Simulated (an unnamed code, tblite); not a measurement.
## A script for SiHCF (GFN1-xTB)

These are simulated results from tblite 0.8.0, not measurements. The cell was built from a prototype and was relaxed with r2SCAN in plane waves (unnamed code). It may be hypothetical. It is a single sheet, repeated along a and b, with vacuum along c. All runs are without spin polarisation.

The sheet's in-plane cell has a = 3.104 Å, b = 3.104 Å (γ = 120.0°), and its outermost atoms lie 3.24 Å apart along the normal. C is surrounded by 1 H at 1.10 Å and 3 Si at 1.88 Å; Si is surrounded by 1 F at 1.58 Å and 3 C at 1.88 Å; H is surrounded by 1 C at 1.10 Å; F is surrounded by 1 Si at 1.58 Å.

tblite solves periodic systems at the zone centre alone, so the script builds a cluster of 4×4×1 conventional cells (64 atoms), which folds in a coarse mesh of k points.

The script, run.py:

```python
import json
from ase import Atoms
from ase.build import make_supercell
from ase.units import Bohr, GPa, Hartree
from tblite.interface import Calculator

atoms = Atoms(['C', 'Si', 'H', 'F'],
              cell=[[3.103784, 0.0, -0.0], [-1.551892, 2.687956, 0.0], [-0.0, 0.0, 30.070267]],
              scaled_positions=[[0.333333, 0.666667, 0.342015], [0.666667, 0.333333, 0.323531], [0.333333, 0.666667, 0.378628], [0.666667, 0.333333, 0.270936]],
              pbc=True)
cluster = make_supercell(atoms, [[4, 0, 0], [0, 4, 0], [0, 0, 1]])
calc = Calculator('GFN1-xTB', cluster.numbers, cluster.positions / Bohr, lattice=cluster.cell[:] / Bohr, periodic=cluster.pbc)
calc.set('temperature', 0.02 / Hartree)
calc.set('max-iter', 150)
res = calc.singlepoint()
levels = res.get('orbital-energies') * Hartree
nv = round(res.get('orbital-occupations').sum() / 2)
cells = len(cluster) // len(atoms)
out = {'energy_per_cell': res.get('energy') * Hartree / cells, 'homo': levels[nv - 1], 'lumo': levels[nv],
       'stress': (-res.get('virial') * Hartree / cluster.get_volume() / GPa).tolist(), 'charges': res.get('charges')[:len(atoms)].tolist(), 'electrons': 2 * nv / cells}
json.dump(out, open('results.json', 'w'))
for key, value in out.items():
    print(key, value)
```

Command: `python run.py`.

Output:

```
------------------------------------------------------------
  cycle        total energy    energy error   density error
------------------------------------------------------------
      1     -154.4145098886  -1.5540250E+02   7.5377044E-01
      2     -155.5234977191  -1.1089878E+00   4.2402558E-01
      3     -155.2323871855   2.9111053E-01   1.1815872E-01
      4     -155.6135656168  -3.8117843E-01   4.5262783E-02
      5     -155.6650673505  -5.1501734E-02   7.9262375E-03
      6     -155.6659146965  -8.4734601E-04   1.3316409E-03
      7     -155.6659434584  -2.8761841E-05   6.8177391E-04
      8     -155.6659599919  -1.6533487E-05   1.1060882E-04
      9     -155.6659600042  -1.2310920E-08   1.4670021E-04
     10     -155.6659604224  -4.1821826E-07   2.0219219E-06
------------------------------------------------------------

energy_per_cell -264.7429087442449
homo -10.677145749202978
lumo -5.614147782710552
stress [[2.1458595117920862, -5.525123815873789e-05, 2.7121120275946192e-05], [-5.5251238158825984e-05, 2.1457927309376843, -1.5084757098047735e-05], [2.712112027595151e-05, -1.5084757097958912e-05, 0.5320161233866852]]
charges [-0.23567456352379645, 0.4110153909118065, 0.0207241357661233, -0.1960625411988468]
electrons 16.0
```

The cycle table is in hartree for the whole cluster, and the lines after it are in eV (the energy for one cell). The printed stress is in GPa and positive in compression, and the pressure is its mean diagonal, here averaged over the vacuum too.

GFN1-xTB gives a gap of 5.06 eV. On the same cell, plane-wave PBE (unnamed code, 12×12×1 k points and the special points) gives a gap of 3.49 eV and r2SCAN a gap of 4.17 eV; on shared hosts these took about 19 and 47 core-seconds on the 4-atom cell. Semilocal gaps usually lie below measured ones. xTB was fitted to molecules, so gaps, charges and pressures of solids can be far off, and the gap also depends on the size of the cluster.

xTB was fitted mostly to molecules, and a small cluster samples few k points, so gaps, pressures and kinks along a curve can be far from a solid's.
